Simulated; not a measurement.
A run on Sc3BN4, ordered on the wurtzite lattice (P3m1) with 8 atoms a cell left the output below. The starting cell was estimated from covalent radii.

Structure:
```
B Sc N
1.0
     3.36250    0.00000    0.00000
    -1.68125    2.91201    0.00000
     0.00000    0.00000   10.98191
B Sc N
1 3 4
Direct
  0.33333 0.66667 0.00000
  0.33333 0.66667 0.50000
  0.66667 0.33333 0.25000
  0.66667 0.33333 0.75000
  0.33333 0.66667 0.18750
  0.33333 0.66667 0.68750
  0.66667 0.33333 0.43750
  0.66667 0.33333 0.93750
```

Abridged output:
```
Pseudopotential: B, paw, valence charge 3, recommended cutoff 420 eV (normal)
Pseudopotential: Sc, paw, valence charge 11, recommended cutoff 420 eV (normal)
Pseudopotential: N, paw, valence charge 5, recommended cutoff 420 eV (normal)
Functional definition: PBE
Crystal: 8 atoms, lattice volume = 107.531 Å³
Basis set: ecut = 420 eV, 2137 PW (Γ)
Bands: 36, of which v1, the nominal top of the filled ones, is band 28 counted from 1 (27 counted from 0)
Symmetry: 6 space group operations
Space group: P3m1 (ITA 156)
k-points: 38 of 288 (time reversal used)
preconditioner: auto → Resta (q_TF=auto, 2.447 Å⁻¹)  ε∞=6.6  [insulator: Δε(μ)=1.340 eV  σ=0.020 eV  ℏωp=20.3 eV]
SCF 1 converged in 8 iterations: F = -8105.830173 eV  dr2 = 9.82e-8
relax step 1: F+E_penalty+E_count = -8105.83017271 eV  max|allowed force component| = 3.379e0 eV/Å  Δτ_max = 0.0000 Å  P = -4.647 GPa  Ω = 107.531 Å³
SCF 2 converged in 8 iterations: F = -8107.076738 eV  dr2 = 3.77e-7
relax step 2: F+E_penalty+E_count = -8107.07673797 eV  max|allowed force component| = 2.984e0 eV/Å  Δτ_max = 0.1998 Å  P = -4.614 GPa  Ω = 103.998 Å³
SCF 3 converged in 9 iterations: F = -8108.121065 eV  dr2 = 1.45e-7
relax step 3: F+E_penalty+E_count = -8108.12106476 eV  max|allowed force component| = 1.751e0 eV/Å  Δτ_max = 0.1959 Å  P = +1.815 GPa  Ω = 100.285 Å³
SCF 4 converged in 7 iterations: F = -8108.246742 eV  dr2 = 3.18e-7
relax step 4: F+E_penalty+E_count = -8108.24674208 eV  max|allowed force component| = 6.364e-1 eV/Å  Δτ_max = 0.0599 Å  P = +1.422 GPa  Ω = 100.246 Å³
SCF 5 converged in 7 iterations: F = -8108.289670 eV  dr2 = 4.98e-7
relax step 5: F+E_penalty+E_count = -8108.28967031 eV  max|allowed force component| = 2.134e-1 eV/Å  Δτ_max = 0.0535 Å  P = +0.735 GPa  Ω = 100.825 Å³
SCF 6 converged in 6 iterations: F = -8108.294065 eV  dr2 = 2.14e-7
relax step 6: F+E_penalty+E_count = -8108.29406547 eV  max|allowed force component| = 1.088e-1 eV/Å  Δτ_max = 0.0156 Å  P = +0.240 GPa  Ω = 101.215 Å³
SCF 7 converged in 5 iterations: F = -8108.294332 eV  dr2 = 5.73e-7
relax step 7: F+E_penalty+E_count = -8108.29433196 eV  max|allowed force component| = 1.784e-2 eV/Å  Δτ_max = 0.0056 Å  P = -0.024 GPa  Ω = 101.377 Å³
SCF 8 converged in 5 iterations: F = -8108.294381 eV  dr2 = 2.99e-9
relax step 8: F+E_penalty+E_count = -8108.29438083 eV  max|allowed force component| = 1.247e-2 eV/Å  Δτ_max = 0.0017 Å  P = +0.007 GPa  Ω = 101.361 Å³
SCF 9 converged in 5 iterations: F = -8108.294381 eV  dr2 = 1.27e-9
relax step 9: F+E_penalty+E_count = -8108.29438088 eV  max|allowed force component| = 2.847e-3 eV/Å  Δτ_max = 0.0008 Å  P = -0.003 GPa  Ω = 101.364 Å³
SCF 10 converged in 7 iterations: F = -8108.287615 eV  dr2 = 4.67e-11
relax step 10: F+E_penalty+E_count = -8108.28761526 eV  max|allowed force component| = 3.906e-3 eV/Å  Δτ_max = 0.0000 Å  P = -0.118 GPa  Ω = 101.364 Å³  (SCF on a basis re-selected at this cell)
SCF 11 converged in 5 iterations: F = -8108.287884 eV  dr2 = 7.79e-8
relax step 11: F+E_penalty+E_count = -8108.28788378 eV  max|allowed force component| = 2.032e-2 eV/Å  Δτ_max = 0.0019 Å  P = +0.020 GPa  Ω = 101.297 Å³
SCF 12 converged in 4 iterations: F = -8108.287874 eV  dr2 = 2.03e-8
relax step 12: F+E_penalty+E_count = -8108.28787382 eV  max|allowed force component| = 4.019e-3 eV/Å  Δτ_max = 0.0004 Å  P = -0.001 GPa  Ω = 101.304 Å³
SCF 13 converged in 6 iterations: F = -8108.287863 eV  dr2 = 1.69e-11
relax step 13: F+E_penalty+E_count = -8108.28786291 eV  max|allowed force component| = 3.947e-3 eV/Å  Δτ_max = 0.0000 Å  P = -0.002 GPa  Ω = 101.304 Å³  (SCF on a basis re-selected at this cell)
Free energy (F): -8108.287863 eV
Fermi energy:    8.998366 eV
--- Per-component energies (eV) ---
  E_band       = -434.782932
  E_kinetic    = 1357.418628
  E_local      = -3454.000103
  E_nonlocal   = 436.011702
  E_hartree    = 1192.527272
  E_xc         = -588.951638
  E_vxc        = -735.716879
  E_paw        = -3451.626075
  E_vpaw       = -423.551229
  E_ewald      = -3599.668064
--- Forces (eV/Å), atoms counted from 1 ---
  atom   1  B       0.00000      0.00000    -0.00395
  atom   2  Sc      0.00000      0.00000    -0.00058
  atom   3  Sc      0.00000      0.00000      0.00187
  atom   4  Sc      0.00000      0.00000      0.00054
  atom   5  N       0.00000      0.00000      0.00293
  atom   6  N       0.00000      0.00000    -0.00013
  atom   7  N       0.00000      0.00000    -0.00008
  atom   8  N       0.00000      0.00000    -0.00061
--- Stress (GPa, compression-positive) ---
        0.001147       0.000000       0.000000
        0.000000       0.001147       0.000000
        0.000000       0.000000      -0.008005
  P = ⅓ Tr σ = -0.0019 GPa (-0.019 kbar)
--- Relaxed structure (11 steps of the walk, 11 accepted, 2 SCFs on fresh bases) ---
  F+E_penalty+E_count = -8108.28786291 eV   max|allowed force component| = 3.947e-3 eV/Å
  cell:  # Å, volume = 101.3044 Å³
    - [3.394452, 0.000000, 0.000000]
    - [-1.697226, 2.939682, 0.000000]
    - [0.000000, 0.000000, 10.152161]
  atoms:
    - { symbol: B, position: [0.333333, 0.666667, 0.021715] }
    - { symbol: Sc, position: [0.333333, 0.666667, 0.490066] }
    - { symbol: Sc, position: [0.666667, 0.333333, 0.214335] }
    - { symbol: Sc, position: [0.666667, 0.333333, 0.766309] }
    - { symbol: N, position: [0.333333, 0.666667, 0.162283] }
    - { symbol: N, position: [0.333333, 0.666667, 0.696926] }
    - { symbol: N, position: [0.666667, 0.333333, 0.422705] }
    - { symbol: N, position: [0.666667, 0.333333, 0.975662] }
```

Problem. Write the input file that gave this output.

Solution.
```yaml
crystal:
  # lattice and atoms as above
kpoints:
  mp_grid: { grid: [12, 12, 2] }
hamiltonian:
  xc: pbe
scf:
  occupations: { method: fermi_dirac, width: 0.02 }
relax:
  f_tol: 0.005
  cell: {}
```
The relax steps with a changing cell volume need the relax block with cell. Keys that aren't typed take their defaults; thresholds and the kind of smearing can't be read off these lines.

Command: `dft run input.yaml --threads 4 --pin off --max-ram 6451MiB --backend cpu --events-out ev --progress --plain --runs-dir out`. It took 12 s on 4 threads of AMD EPYC 9B45 (Zen 5), on a shared host, load about 0.1 per core; peak host memory 0.51 GiB.

Spin-unpolarised throughout. Whether this structure exists isn't addressed.
